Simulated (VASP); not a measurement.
# RbBr: self-consistent run

RbBr, molecule in box, 2 atoms in the cell. RPBE; PAW potentials Br, Rb_sv (PBE set).

The cell is changed on purpose: last atom moved by 0.05 Å along z.

What the run is for: forces.

## Input

INCAR:
```
SYSTEM = RbBr
  GGA = RP
  ISMEAR = 0
  SIGMA = 0.03
  LWAVE = .FALSE.
  LCHARG = .FALSE.
  ISIF = 0
  PREC = Accurate
  LASPH = .TRUE.
  LREAL = .FALSE.
  ALGO = Normal
  EDIFF = 1E-8
  NELM = 120
  GGA_COMPAT = .FALSE.
  ENCUT = 550
  EFERMI = MIDGAP
  NBANDS = 28
```

KPOINTS:
```
k-points
0
Gamma
  1 1 1
```

POSCAR:
```
RbBr
1.0
    9.0000000000      0.0000000000      0.0000000000
    0.0000000000      9.0000000000      0.0000000000
    0.0000000000      0.0000000000     12.0000000000
Br Rb
1 1
Direct
    0.5014444400      0.5023333300      0.3801356700
    0.5014444400      0.5023333300      0.6296976700
```

Commands:
```
cat potpaw_PBE.64/Br/POTCAR potpaw_PBE.64/Rb_sv/POTCAR > POTCAR
mpirun -np 1 vasp_gam > vasp.out
```

## Result

- Gap on the mesh (eV): 2.504
- Fermi level (eV): -2.951

Levels at the zone centre (eV from the valence top there):

| 1 | 2 | 3 |
|---|---|---|
| 0.000 | 0.000 | 2.504 |

The largest force is 0.006 eV/A.

VASP 6.6.1 took 121 s on 1 core (Intel Xeon Platinum 8259CL @ 2.50GHz (Skylake/Cascade Lake)), a shared host.
